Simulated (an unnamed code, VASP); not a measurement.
**One calculation of Cu2O, two programs**

```
Cu O
1.0
     0.00000    2.51141    2.51141
     2.51141    0.00000    2.51141
     2.51141    2.51141    0.00000
Cu O
2 1
Cartesian
  1.2557 1.2557 1.2557
  3.7671 3.7671 3.7671
  0.0000 0.0000 0.0000
```

Change from the starting cell: species swapped into the TiF2 type (Fm-3m, No. 225).

Alike in both runs: task relaxation of cell and atoms; functional PBE; k mesh 6 × 6 × 6; occupations gaussian, width 0.1 eV; collinear spin.

```csv
,VASP,unnamed code
version,VASP 6.6.1,unnamed code
potentials or method,"VASP PAW PBE potentials, release 64 (Cu, O)","scalar-relativistic, plane waves, PAW"
plane-wave cutoff (eV),600,420
valence electrons in the cell,28,44
```

|  | VASP | unnamed code | unnamed code less VASP |
| --- | --- | --- | --- |
| gap on the k mesh at the Fermi level, each at its own relaxed structure (eV) | none | none | - |
| net moment per atom (μB) | 0.00 | 0.00 | 0.000 |
| relaxed volume (Å³/atom) | 11.53 | 11.48 | -0.049 |
| relaxed cell length with the largest relative difference (Å) | 3.657 | 3.652 | -0.0052 |
| energy change over the relaxation (meV/atom) | -36 | -34 | +1.1 |

A gap of «none» marks a metal or a gap that the smearing closes. The two sets of potentials don't hold the same shells in valence. The unnamed code warned: «seeded_moment_not_kept».

Caveats: the k mesh is coarse (spacing up to 0.36 Å⁻¹), so the values aren't converged; semilocal functionals often make such compounds metallic where correlation or magnetic order opens a gap, which also shifts bond lengths.

Cost of the runs:

- unnamed code: 12 s of wall time on 1 thread of an Arm Neoverse V1, started by `dft run input.yaml --threads 1 --pin off --max-ram 2048MiB --backend cpu --events-out ev --progress --plain --runs-dir out`.

Each run was timed once on a shared host, so it is rough. The unnamed code's time covers its whole relaxation, of 5 steps. The unnamed code was a development build. These times show the scale of the cost.
